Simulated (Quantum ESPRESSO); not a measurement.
# graphene, layer by layer, part 2 of 6

Aim: screening, gap and ionisation potential of graphene against the number of layers.

Quantum ESPRESSO 7.5; plane-wave DFT, PBE, GBRV ultrasoft pseudopotentials.

So far. Step 2 (Variable-cell relaxation, 1 layer):  The last row is no step: it is a fresh SCF in the final cell with a new plane-wave basis, +0 meV from the row before.

**3. Ground state, 1 layer: no field**

The zero-field run is the reference. tefield and dipfield are on already, so that all runs share k-points and boundary.

Level of this step: plane-wave DFT, PBE, GBRV ultrasoft pseudopotentials (Quantum ESPRESSO 7.5).

File n1.f0.in:

```
&control
  prefix = 'n1.f0'
  outdir = './out'
  pseudo_dir = './pseudo'
  calculation = 'scf'
  tprnfor = .true.
  tefield = .true.
  dipfield = .true.
/
&system
  ibrav = 0
  nat = 2
  ntyp = 1
  ecutwfc = 40
  ecutrho = 200
  occupations = 'smearing'
  smearing = 'fd'
  degauss = 0.004
  edir = 3
  emaxpos = 0.97
  eopreg = 0.04
  eamp = 0.0
  nbnd = 8
/
&electrons
  conv_thr = 1e-09
  mixing_beta = 0.4
  electron_maxstep = 120
  mixing_mode = 'plain'
/
ATOMIC_SPECIES
  C   12.0110  c_pbe_v1.2.uspp.F.UPF
CELL_PARAMETERS angstrom
  2.46556155000000 0.00000000000000 0.00000000000000
  -1.23278077500000 2.13523893700000 0.00000000000000
  0.00000000000000 0.00000000000000 17.00000000000000
ATOMIC_POSITIONS crystal
  C   0.666666666700 0.333333333300 0.500000000000
  C   0.333333333300 0.666666666700 0.500000000000
K_POINTS automatic
  12 12 1 0 0 0
```

On the command line:

```bash
> OMP_NUM_THREADS=1 mpirun -n 2 pw.x -nk 2 -in n1.f0.in > n1.f0.out
```

The log of the run:

```text
[banner, memory and clock lines left out]
Program PWSCF v.7.5 starts
[citation notice left out]

[...]
bravais-lattice index     =            0
     lattice parameter (alat)  =       4.6592  a.u.
     unit-cell volume          =     603.9595 (a.u.)^3
     number of atoms/cell      =            2
     number of atomic types    =            1
     number of electrons       =         8.00
     number of Kohn-Sham states=            8
     kinetic-energy cutoff     =      40.0000  Ry
     charge density cutoff     =     200.0000  Ry
     scf convergence threshold =      1.0E-09
     mixing beta               =       0.4000
     number of iterations used =            8  plain     mixing
     Exchange-correlation= SLA  PW   PBE  PBE
                           (   1   4   3   4   0   0   0)

[...]
PseudoPot. # 1 for C  read from file:
     ./pseudo/c_pbe_v1.2.uspp.F.UPF
     Pseudo is Ultrasoft + core correction, Zval =  4.0
     Generated by new atomic code, or converted to UPF format
     Using radial grid of  721 points,  4 beta functions with:
                l(1) =   0
                l(2) =   0
                l(3) =   1
                l(4) =   1
     Q(r) pseudized with  8 coefficients,  rinner =    1.100   1.100   1.100

     atomic species   valence    mass     pseudopotential
     C                 4.00    12.01100     C ( 1.00)

     No symmetry found

[...]
number of k points=    74  Fermi-Dirac smearing, width (Ry)=  0.0040
[...]
Dense  grid:    28957 G-vectors     FFT dimensions: (  24,  24, 150)

     Smooth grid:    20685 G-vectors     FFT dimensions: (  20,  20, 135)

     Initial potential from superposition of free atoms

     starting charge       7.9999, renormalised to       8.0000

     negative rho (up, down):  3.267E-04 0.000E+00

     Adding external electric field

     Computed dipole along edir(3) :
        Dipole                0.0000 Ry au,          0.0000 Debye
        Dipole field          0.0000 Ry au,

        Potential amp.       -0.0000 Ry
        Total length         30.8403 bohr

     Starting wfcs are    8 randomized atomic wfcs

     per-process dynamical memory:    28.9 Mb

     Self-consistent Calculation

     iteration #  1     ecut=    40.00 Ry     beta= 0.40
     Davidson diagonalization with overlap
     ethr =  1.00E-02,  avg # of iterations =  5.5

     negative rho (up, down):  1.454E-04 0.000E+00

     Adding external electric field

     Computed dipole along edir(3) :
        Dipole                0.0001 Ry au,          0.0002 Debye
        Dipole field          0.0000 Ry au,

        Potential amp.       -0.0001 Ry
        Total length         30.8403 bohr

     total energy              =     -22.98711855 Ry
     estimated scf accuracy    <       0.19573616 Ry

     iteration #  2     ecut=    40.00 Ry     beta= 0.40
[...]
negative rho (up, down):  8.025E-05 0.000E+00

[...]
Dipole               -0.0002 Ry au,         -0.0004 Debye
[...]
total energy              =     -22.97392708 Ry
     estimated scf accuracy    <       0.03940794 Ry

     iteration #  3     ecut=    40.00 Ry     beta= 0.40
[...]
negative rho (up, down):  6.401E-05 0.000E+00

[...]
Dipole                0.0003 Ry au,          0.0008 Debye
[...]
total energy              =     -22.98050458 Ry
     estimated scf accuracy    <       0.00092546 Ry

     iteration #  4     ecut=    40.00 Ry     beta= 0.40
[...]
negative rho (up, down):  6.781E-05 0.000E+00

[...]
Dipole               -0.0000 Ry au,         -0.0001 Debye
[...]
total energy              =     -22.98050291 Ry
     estimated scf accuracy    <       0.00050731 Ry

     iteration #  5     ecut=    40.00 Ry     beta= 0.40
[...]
negative rho (up, down):  8.336E-05 0.000E+00

[...]
Dipole                0.0000 Ry au,          0.0001 Debye
[...]
total energy              =     -22.98057341 Ry
     estimated scf accuracy    <       0.00000235 Ry

     iteration #  6     ecut=    40.00 Ry     beta= 0.40
[...]
negative rho (up, down):  9.627E-05 0.000E+00

[...]
Dipole               -0.0000 Ry au,         -0.0000 Debye
[...]
total energy              =     -22.98057529 Ry
     estimated scf accuracy    <       0.00000045 Ry

     iteration #  7     ecut=    40.00 Ry     beta= 0.40
[...]
negative rho (up, down):  1.049E-04 0.000E+00

[...]
Dipole                0.0000 Ry au,          0.0000 Debye
[...]
total energy              =     -22.98057537 Ry
     estimated scf accuracy    <          7.0E-09 Ry

     iteration #  8     ecut=    40.00 Ry     beta= 0.40
[...]
negative rho (up, down):  1.190E-04 0.000E+00

[...]
Dipole                0.0000 Ry au,          0.0000 Debye
[...]
End of self-consistent calculation

          k = 0.0000 0.0000 0.0000 (  2597 PWs)   bands (ev):

   -21.5283  -9.6429  -5.0700  -5.0700   1.2152   2.0068   2.2738   3.7011

          k = 0.0000 0.0962 0.0000 (  2596 PWs)   bands (ev):

   -21.3644  -9.4471  -5.7200  -5.4087   1.4384   2.2325   2.5014   3.9260

[...]
the Fermi energy is    -2.0251 ev

!    total energy              =     -22.98057542 Ry
     estimated scf accuracy    <          2.0E-10 Ry
     smearing contrib. (-TS)   =      -0.00015403 Ry
     internal energy E=F+TS    =     -22.98042139 Ry

     The total energy is F=E-TS. E is the sum of the following terms:
     one-electron contribution =    -184.03832320 Ry
     hartree contribution      =      93.33096886 Ry
     xc contribution           =      -7.26681195 Ry
     ewald contribution        =      74.99374490 Ry
     electric field correction =       0.00000000 Ry

     convergence has been achieved in   8 iterations

     negative rho (up, down):  1.190E-04 0.000E+00

     Forces acting on atoms (cartesian axes, Ry/au):

     atom    1 type  1   force =     0.00000004   -0.00000011   -0.00000000
     atom    2 type  1   force =    -0.00000004    0.00000011    0.00000000

     Total force =     0.000000     Total SCF correction =     0.000007
     SCF correction compared to forces is large: reduce conv_thr to get better values

[...]
```

Wall time 8 s (2 MPI ranks of Arm Neoverse V1, shared host); peak memory 0.15 GiB; 16 s of CPU time.

Numbers from this step:

| Quantity | Value |
| --- | --- |
| free energy | -312.6667 eV |
| energy at zero smearing | -312.6656 eV |
| Fermi energy | -2.025 eV |
| dipole along the normal | 0 e·Å |
| valence top, on the run's zero | -2.025 eV |
| conduction bottom, on the run's zero | -2.025 eV |
| gap by band count | 1.84e-6 eV |

By band count these two levels touch or overlap: there is no gap, and they are no band edges.

The run needed 8 iterations to bring the estimated error under 1e-09 Ry.

**4. Electrostatic potential, 1 layer**

plot_num = 11 writes the bare and Hartree potential. It leaves out exchange and correlation, which fade slowly, so it flattens close to the surface.

File n1.f0.pot.in:

```
&inputpp
  prefix = 'n1.f0'
  outdir = './out'
  filplot = 'n1.f0.pot.dat'
  plot_num = 11
/
```

On the command line:

```bash
> OMP_NUM_THREADS=1 mpirun -n 2 pp.x -in n1.f0.pot.in > n1.f0.pot.out
```

The log of the run:

```text
[banner, memory and clock lines left out]
Program POST-PROC v.7.5 starts

          URL

     ./out/n1.f0.save/

     IMPORTANT: XC functional enforced from input :
     Exchange-correlation= PBE
                           (   1   4   3   4   0   0   0)
     Any further DFT definition will be discarded
     Please, verify this is what you really want

     negative rho (up, down):  1.190E-04 0.000E+00

     Adding external electric field

     Computed dipole along edir(3) :
        Dipole                0.0000 Ry au,          0.0000 Debye
        Dipole field          0.0000 Ry au,

        Potential amp.       -0.0000 Ry
        Total length         30.8403 bohr

     Calling punch_plot, plot_num =  11

     Adding external electric field

     Computed dipole along edir(3) :
        Dipole                0.0000 Ry au,          0.0000 Debye
        Dipole field          0.0000 Ry au,

        Potential amp.       -0.0000 Ry
        Total length         30.8403 bohr

     Writing data to file  n1.f0.pot.dat
     Message from routine chdens:
     namelist plot not found or invalid, exiting
```

Run time: 0.7 s. Hardware: 2 MPI ranks; peak memory 0.09 GiB; 1.3 s of CPU time.

This step gave:

- work function of the upper face: 4.251 eV
- slope of the potential above: 9.08e-6 eV/Å
- upper vacuum line continued to the top atoms, over the Fermi level: 4.251 eV
- work function of the lower face: 4.252 eV
- slope of the potential below: -1.64e-5 eV/Å
- lower vacuum line continued to the bottom atoms, over the Fermi level: 4.251 eV

Electrostatic potential energy of an electron, with the sawtooth; zero at the Fermi level. Potential energy, planar mean against z:

```
z (Å)  potential energy, planar mean (eV)
  0.0                                4.25
  0.5                                4.25
  1.0                                4.25
  1.5                                4.25
  2.0                                4.25
  2.5                                4.25
  3.0                                4.25
  3.5                                4.25
  4.0                                4.25
  4.5                                4.25
  5.0                                4.25
  5.5                                4.25
  6.0                                4.24
  6.5                                4.18
  7.0                                3.83
  7.5                                1.85
  8.0                               -9.15
  8.5                               -28.6
  9.0                               -9.15
  9.5                                1.85
 10.0                                3.83
 10.5                                4.18
 11.0                                4.24
 11.5                                4.25
 12.0                                4.25
 12.5                                4.25
 13.0                                4.25
 13.5                                4.25
 14.0                                4.25
 14.5                                4.25
 15.0                                4.25
 15.5                                4.25
 16.0                                4.25
 16.5                                4.25
```

**5. SCF with pw.x, 1 layer: field 0.1 V/Å**

eamp is the field in Hartree atomic units (1 a.u. = 51.42 V/Å). With dipfield on, it is the field in the vacuum beside an isolated sheet. The run starts from the density of the one before.

n1.f1.in, as its differences from the input of step 3:

```diff
@@ -1,3 +1,3 @@
 &control
-  prefix = 'n1.f0'
+  prefix = 'n1.f1'
   outdir = './out'
@@ -21,3 +21,3 @@
   eopreg = 0.04
-  eamp = 0.0
+  eamp = 0.00194469
   nbnd = 8
@@ -29,2 +29,3 @@
   mixing_mode = 'plain'
+  startingpot = 'file'
 /
```

On the command line:

```bash
> cp -r out/n1.f0.save out/n1.f1.save
> OMP_NUM_THREADS=1 mpirun -n 2 pw.x -nk 2 -in n1.f1.in > n1.f1.out
```

The log of the run:

```text
[banner, memory and clock lines left out]
Program PWSCF v.7.5 starts
[...]
number of electrons       =         8.00
     number of Kohn-Sham states=            8
     kinetic-energy cutoff     =      40.0000  Ry
     charge density cutoff     =     200.0000  Ry
[...]
number of k points=    74  Fermi-Dirac smearing, width (Ry)=  0.0040
[...]
Dense  grid:    28957 G-vectors     FFT dimensions: (  24,  24, 150)
[...]
The initial density is read from file :
[...]
negative rho (up, down):  1.190E-04 0.000E+00
[...]
Starting wfcs are    8 randomized atomic wfcs
[...]
negative rho (up, down):  1.189E-04 0.000E+00
[...]
estimated scf accuracy    <       0.00014073 Ry
[...]
negative rho (up, down):  1.189E-04 0.000E+00
[...]
estimated scf accuracy    <       0.00000932 Ry
[...]
negative rho (up, down):  1.189E-04 0.000E+00
[...]
estimated scf accuracy    <       0.00000023 Ry
[...]
negative rho (up, down):  1.189E-04 0.000E+00
[...]
estimated scf accuracy    <       0.00000006 Ry
[...]
negative rho (up, down):  1.190E-04 0.000E+00
[...]
Computed dipole along edir(3) :
        Dipole                0.0114 Ry au,          0.0291 Debye
        Dipole field          0.0002 Ry au,
        E field amplitude [Ha a.u.]:  1.9447E-03
        Potential amp.        0.1053 Ry
        Total length         30.8403 bohr
[...]
the Fermi energy is    -2.0105 ev
!    total energy              =     -22.98059761 Ry
     estimated scf accuracy    <          4.2E-10 Ry
     smearing contrib. (-TS)   =      -0.00015403 Ry
     internal energy E=F+TS    =     -22.98044358 Ry
[...]
one-electron contribution =    -184.03818334 Ry
     hartree contribution      =      93.33084231 Ry
     xc contribution           =      -7.26680571 Ry
     ewald contribution        =      74.99374490 Ry
     electric field correction =      -0.00004174 Ry
     convergence has been achieved in   5 iterations
     negative rho (up, down):  1.190E-04 0.000E+00
[...]
Total force =     0.000000     Total SCF correction =     0.000043
[...]
```

Elapsed: 6.8 s, on 2 MPI ranks; peak memory 0.15 GiB; 14 s of CPU time.

Numbers from this step:

| Property | Result |
| --- | --- |
| free energy | -312.6670 eV |
| energy at zero smearing | -312.6659 eV |
| Fermi energy | -2.010 eV |
| dipole along the normal | 0.006058 e·Å |
| valence top, on the run's zero | -2.011 eV |
| conduction bottom, on the run's zero | -2.011 eV |
| gap by band count | 2.50e-6 eV |

By band count these two levels touch or overlap: there is no gap, and they are no band edges.

**6. SCF with pw.x, 1 layer: field −0.1 V/Å**

The field is reversed. With a mirror plane this checks symmetry and convergence alone; for a polar sheet it tests linearity.

n1.f2.in, as its differences from the input of step 5:

```diff
@@ -1,3 +1,3 @@
 &control
-  prefix = 'n1.f1'
+  prefix = 'n1.f2'
   outdir = './out'
@@ -21,3 +21,3 @@
   eopreg = 0.04
-  eamp = 0.00194469
+  eamp = -0.00194469
   nbnd = 8
```

On the command line:

```bash
> cp -r out/n1.f0.save out/n1.f2.save
> OMP_NUM_THREADS=1 mpirun -n 2 pw.x -nk 2 -in n1.f2.in > n1.f2.out
```

The log of the run:

```text
[banner, memory and clock lines left out]
Program PWSCF v.7.5 starts
[citation notice left out]

[...]
bravais-lattice index     =            0
     lattice parameter (alat)  =       4.6592  a.u.
     unit-cell volume          =     603.9595 (a.u.)^3
     number of atoms/cell      =            2
     number of atomic types    =            1
     number of electrons       =         8.00
     number of Kohn-Sham states=            8
     kinetic-energy cutoff     =      40.0000  Ry
     charge density cutoff     =     200.0000  Ry
     scf convergence threshold =      1.0E-09
     mixing beta               =       0.4000
     number of iterations used =            8  plain     mixing
     Exchange-correlation= SLA  PW   PBE  PBE
                           (   1   4   3   4   0   0   0)

[...]
PseudoPot. # 1 for C  read from file:
     ./pseudo/c_pbe_v1.2.uspp.F.UPF
     Pseudo is Ultrasoft + core correction, Zval =  4.0
     Generated by new atomic code, or converted to UPF format
     Using radial grid of  721 points,  4 beta functions with:
                l(1) =   0
                l(2) =   0
                l(3) =   1
                l(4) =   1
     Q(r) pseudized with  8 coefficients,  rinner =    1.100   1.100   1.100

     atomic species   valence    mass     pseudopotential
     C                 4.00    12.01100     C ( 1.00)

     No symmetry found

[...]
number of k points=    74  Fermi-Dirac smearing, width (Ry)=  0.0040
[...]
Dense  grid:    28957 G-vectors     FFT dimensions: (  24,  24, 150)

     Smooth grid:    20685 G-vectors     FFT dimensions: (  20,  20, 135)

     The initial density is read from file :
     ./out/n1.f2.save/charge-density

     negative rho (up, down):  1.190E-04 0.000E+00

     Adding external electric field

     Computed dipole along edir(3) :
        Dipole                0.0000 Ry au,          0.0000 Debye
        Dipole field          0.0000 Ry au,

        E field amplitude [Ha a.u.]: -1.9447E-03
        Potential amp.       -0.1200 Ry
        Total length         30.8403 bohr

     Starting wfcs are    8 randomized atomic wfcs

     per-process dynamical memory:    28.6 Mb

     Self-consistent Calculation

     iteration #  1     ecut=    40.00 Ry     beta= 0.40
     Davidson diagonalization with overlap
     c_bands:  1 eigenvalues not converged
     c_bands:  1 eigenvalues not converged
     c_bands:  1 eigenvalues not converged
     c_bands:  2 eigenvalues not converged
     c_bands:  1 eigenvalues not converged
     c_bands:  1 eigenvalues not converged
     c_bands:  1 eigenvalues not converged
     c_bands:  1 eigenvalues not converged
     c_bands:  1 eigenvalues not converged
     c_bands:  1 eigenvalues not converged
     c_bands:  1 eigenvalues not converged
     c_bands:  1 eigenvalues not converged
     c_bands:  2 eigenvalues not converged
     c_bands:  1 eigenvalues not converged
     c_bands:  1 eigenvalues not converged
     c_bands:  1 eigenvalues not converged
     c_bands:  3 eigenvalues not converged
     c_bands:  3 eigenvalues not converged
     ethr =  1.00E-05,  avg # of iterations = 19.2

     negative rho (up, down):  1.189E-04 0.000E+00

     Adding external electric field

     Computed dipole along edir(3) :
        Dipole               -0.0129 Ry au,         -0.0328 Debye
        Dipole field         -0.0003 Ry au,

        E field amplitude [Ha a.u.]: -1.9447E-03
        Potential amp.       -0.1034 Ry
        Total length         30.8403 bohr

     total energy              =     -22.98055290 Ry
     estimated scf accuracy    <       0.00014078 Ry

     iteration #  2     ecut=    40.00 Ry     beta= 0.40
[...]
negative rho (up, down):  1.189E-04 0.000E+00

[...]
Dipole               -0.0108 Ry au,         -0.0276 Debye
[...]
E field amplitude [Ha a.u.]: -1.9447E-03
[...]
total energy              =     -22.98059566 Ry
     estimated scf accuracy    <       0.00000927 Ry

     iteration #  3     ecut=    40.00 Ry     beta= 0.40
[...]
negative rho (up, down):  1.189E-04 0.000E+00

[...]
Dipole               -0.0113 Ry au,         -0.0287 Debye
[...]
E field amplitude [Ha a.u.]: -1.9447E-03
[...]
total energy              =     -22.98059752 Ry
     estimated scf accuracy    <       0.00000023 Ry

     iteration #  4     ecut=    40.00 Ry     beta= 0.40
[...]
negative rho (up, down):  1.189E-04 0.000E+00

[...]
Dipole               -0.0114 Ry au,         -0.0290 Debye
[...]
E field amplitude [Ha a.u.]: -1.9447E-03
[...]
total energy              =     -22.98059760 Ry
     estimated scf accuracy    <       0.00000006 Ry

     iteration #  5     ecut=    40.00 Ry     beta= 0.40
[...]
negative rho (up, down):  1.190E-04 0.000E+00

[...]
Dipole               -0.0114 Ry au,         -0.0291 Debye
[...]
E field amplitude [Ha a.u.]: -1.9447E-03
[...]
End of self-consistent calculation

          k = 0.0000 0.0000 0.0000 (  2597 PWs)   bands (ev):

   -21.5435  -9.6582  -5.0853  -5.0853   1.1401   1.9323   2.2761   3.7644

          k = 0.0000 0.0962 0.0000 (  2596 PWs)   bands (ev):

   -21.3797  -9.4624  -5.7353  -5.4240   1.3638   2.1579   2.5029   3.9894

[...]
the Fermi energy is    -2.0404 ev

!    total energy              =     -22.98059761 Ry
     estimated scf accuracy    <          4.0E-10 Ry
     smearing contrib. (-TS)   =      -0.00015403 Ry
     internal energy E=F+TS    =     -22.98044358 Ry

     The total energy is F=E-TS. E is the sum of the following terms:
     one-electron contribution =    -184.03818341 Ry
     hartree contribution      =      93.33084233 Ry
     xc contribution           =      -7.26680566 Ry
     ewald contribution        =      74.99374490 Ry
     electric field correction =      -0.00004174 Ry

     convergence has been achieved in   5 iterations

     negative rho (up, down):  1.190E-04 0.000E+00

     Forces acting on atoms (cartesian axes, Ry/au):

     atom    1 type  1   force =    -0.00000029   -0.00000041    0.00000007
     atom    2 type  1   force =     0.00000029    0.00000041   -0.00000007

     Total force =     0.000001     Total SCF correction =     0.000041
     SCF correction compared to forces is large: reduce conv_thr to get better values

[...]
```

Run time: 6.8 s. Hardware: 2 MPI ranks; peak memory 0.15 GiB.

This step gave:

```
Fermi energy                         : -2.040 eV
dipole along the normal              : -0.006058 e·Å
valence top, on the run's zero       : -2.040 eV
conduction bottom, on the run's zero : -2.040 eV
gap by band count                    : 1.24e-6 eV
```

By band count these two levels touch or overlap: there is no gap, and they are no band edges.

(Continued in part 3 of 6.)

[Logs are printed without paths, hosts, clocks, repeated set-up lines and the standing remarks that a program may print on its own settings, such as how far it seeks lower states.]

[Hosts, paths, dates, database ids (printed as entryN), source tags and the programs' standing remarks are cut or masked in the printed files.]

[Maps of the electrostatic potential energy from the unnamed code leave out the sawtooth potential of an applied field or a dipole correction, so their vacuum need not be flat; planar profiles and work functions include it.]
